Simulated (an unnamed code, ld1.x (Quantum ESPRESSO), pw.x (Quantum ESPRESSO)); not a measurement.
## From atom to crystal: TM potential for ruthenium

| Quantity | Value |
| --- | --- |
| Element | ruthenium |
| Generator | ld1.x (Quantum ESPRESSO) 7.5 |
| Type | norm-conserving Troullier–Martins (Kleinman–Bylander form) |
| Functional | PBEsol |
| Relativity | scalar-relativistic |
| Frozen core | [Kr] |
| Valence charge | 8 |
| Reference configuration | 4d7 5s1 5p0 |
| Partial waves | 5s (bound): rc 2.25 bohr; 4d (bound): rc 1.60 bohr; 4f channel at 0.1 Ry: rc 3.10 bohr; 5p (bound, empty): rc 3.65 bohr |
| Local potential | the p channel |
| Core correction | Bessel-smoothed model core inside 1.25 bohr |

Crystal test: fcc Ru in pw.x 7.5, no spin, 15³ k-points, Fermi–Dirac smearing 0.01 Ry, cutoffs 85/340 Ry. The reference is all-electron LAPW (unnamed code) with the same functional, mesh and smearing; V0 and B0 come from Birch–Murnaghan fits to the pressures at five volumes. Errors are pseudo minus all-electron; Δ is the rms difference of the E(V) curves that follow from these fits, minima aligned, over ±6 % about the mean V0. Mesh and smearing are coarse, so the numbers serve the comparison and aren't converged zero-temperature values; the lattice is a test structure that the element need not adopt.

```json
{"V (Å³/atom)": "12.682", "P all-electron (GPa)": "21.13", "P pseudo (GPa)": "41.44"}
{"V (Å³/atom)": "13.016", "P all-electron (GPa)": "10.45", "P pseudo (GPa)": "28.92"}
{"V (Å³/atom)": "13.350", "P all-electron (GPa)": "1.19", "P pseudo (GPa)": "18.03"}
{"V (Å³/atom)": "13.684", "P all-electron (GPa)": "-6.81", "P pseudo (GPa)": "8.56"}
{"V (Å³/atom)": "14.018", "P all-electron (GPa)": "-13.74", "P pseudo (GPa)": "0.33"}
```

All-electron: a0 = 3.770 Å (V0 = 13.40 Å³/atom), B0 = 338.1 GPa.

Pseudopotential: mean pressure error (GPa): +17.01. The pressure does not cross zero within the volumes sampled, so no fit is given. The largest radius (3.65 bohr) exceeds half the bond length (2.52 bohr), so the spheres overlap, which is one possible source of error among others. This is a poor potential for the solid. Atomic configuration tests: 2 of 7 tests not solved or not reliable. The logarithmic derivative shows an extra or strongly shifted pseudo pole above the reference energy (s near 1.63 Ry).

Task: At the middle volume, how do free energy and pressure move when the wave cutoff is lowered (ecutrho kept at four times it)?

Result:

| cutoff (Ry) | shift of F (meV/atom) | shift of P (GPa) |
| --- | --- | --- |
| 38 | +1815.4 | -96.76 |
| 51 | +126.6 | -11.72 |
| 68 | +2.5 | +0.14 |

Input at the middle volume:

```
&control
  calculation='scf', prefix='x', pseudo_dir='./', outdir='./tmp', tstress=.true., disk_io='none'
/
&system
  ibrav=0, nat=1, ntyp=1, ecutwfc=85, ecutrho=340, nbnd=11,
  occupations='smearing', smearing='fd', degauss=0.01
/
&electrons
  conv_thr=1e-09, mixing_beta=0.4, electron_maxstep=70
/
ATOMIC_SPECIES
Ru 1.0 Ru.UPF
CELL_PARAMETERS angstrom
  0.00000000 1.88285593 1.88285593
  1.88285593 0.00000000 1.88285593
  1.88285593 1.88285593 0.00000000
ATOMIC_POSITIONS crystal
Ru 0.0000 0.0000 0.0000
K_POINTS automatic
15 15 15 0 0 0
```

```bash
pw.x < Ru.scf.in > Ru.scf.out
```

Lines of the output:

```
Message from routine setup:
     using ibrav=0 with symmetry is DISCOURAGED, use correct ibrav instead
     lattice parameter (alat)  =       5.0319  a.u.
     unit-cell volume          =      90.0903 (a.u.)^3
     number of electrons       =         8.00
     number of Kohn-Sham states=           11
     kinetic-energy cutoff     =      85.0000  Ry
     charge density cutoff     =     340.0000  Ry
     scf convergence threshold =      1.0E-09
     Exchange-correlation= PBESOL
     number of k points=   120  Fermi-Dirac smearing, width (Ry)=  0.0100
     iteration #  1     ecut=    85.00 Ry     beta= 0.40
     total energy              =     -54.15812311 Ry
     estimated scf accuracy    <       0.10380876 Ry
     iteration #  2     ecut=    85.00 Ry     beta= 0.40
     total energy              =     -54.16684603 Ry
     estimated scf accuracy    <       0.00588867 Ry
     iteration #  3     ecut=    85.00 Ry     beta= 0.40
     total energy              =     -54.16806939 Ry
     estimated scf accuracy    <       0.00005079 Ry
     iteration #  4     ecut=    85.00 Ry     beta= 0.40
     total energy              =     -54.16807327 Ry
     estimated scf accuracy    <       0.00001386 Ry
     iteration #  5     ecut=    85.00 Ry     beta= 0.40
     total energy              =     -54.16807612 Ry
     estimated scf accuracy    <       0.00000002 Ry
     iteration #  6     ecut=    85.00 Ry     beta= 0.40
     total energy              =     -54.16807613 Ry
     estimated scf accuracy    <          5.4E-09 Ry
     iteration #  7     ecut=    85.00 Ry     beta= 0.40
     the Fermi energy is    17.0115 ev
!    total energy              =     -54.16807613 Ry
     estimated scf accuracy    <          4.4E-11 Ry
     smearing contrib. (-TS)   =      -0.00418995 Ry
     The total energy is F=E-TS. E is the sum of the following terms:
     one-electron contribution =      15.47935145 Ry
     hartree contribution      =       2.02491955 Ry
     xc contribution           =     -30.43369863 Ry
     ewald contribution        =     -41.23445855 Ry
     convergence has been achieved in   7 iterations
          total   stress  (Ry/bohr**3)                   (kbar)     P=      180.34
     Message from routine punch:
     Nothing written, as per user request (disk_io='none')
```

The run at the middle volume (120 k-points, 7 iterations) took about 16 s on one core of a shared host (Neoverse-V1, 32 threads, 247 GiB, load 18).
